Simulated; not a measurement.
## Equation of state of chromium, hcp

Level of theory: DFT, LDA (PW92), plane waves (420 eV) with PAW, scalar-relativistic. The PAW files were generated under PBE, with cores re-solved for the functional.

The cell is scaled uniformly from the relaxed one, with fractional coordinates and shape fixed. Energies are extrapolated to zero smearing, pressures are those at the given smearing. Magnetic state: spin not included. Spin polarisation is off; a magnetic state may lie lower.

```
V (Å³/atom)  E − E₀ (meV/atom)  P (GPa)
      9.826              167.9    45.35
     10.272               68.7    27.09
     10.719               15.5    12.20
     11.166                0.0     0.05
     11.612               15.2    -9.86
     12.059               55.4   -17.92
     12.506              115.9   -24.46
```

Fit a third-order Birch-Murnaghan equation.

V₀ = 11.15 Å³/atom, B₀ = 275 GPa, B₀′ = 4.1.

Cost: 7 timed runs behind this (inputs of 2 atoms) took 1.7 to 3.5 s of wall time each (median 2.6 s), on 2 threads (processor not recorded). The program was a development build.
